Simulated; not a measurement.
**Ti, diamond: geometry optimisation**

The calculation used DFT, PBE, plane waves (420 eV) with PAW, scalar-relativistic.

k-point mesh 10×10×10, Fermi-Dirac smearing 0.1 eV, no spin polarisation. Cell and atoms relax.

Starting structure:

```
CELL_PARAMETERS angstrom
0.00000 2.87802 2.87802
2.87802 0.00000 2.87802
2.87802 2.87802 0.00000
ATOMIC_POSITIONS crystal
Ti 0.12500 0.12500 0.12500
Ti 0.87500 0.87500 0.87500
```

Problem. What cell does the relaxation end in?

Solution. Fd-3m with a = 5.700 Å; 23.15 Å³ per atom against 23.84 at the start (-2.9 %).

Problem. How much energy does the relaxation gain?

Solution. 1.8 meV per atom.

Path of the relaxation (the plane waves are chosen anew near the end, which can shift the energy a little):

```tsv
step	E − E(final) (meV/atom)	V (Å³/atom)	P (GPa)	max force (eV/Å)
0	1.81	23.839	-0.85	0.000
1	0.60	23.557	-0.51	0.000
2	-0.06	23.146	0.03	0.000
3	0.00	23.146	0.03	0.000
```

Run time: the PBE relaxation behind this (2 atoms in its input) took 13 s (wall time) on one thread (processor not recorded). The program was a development build.
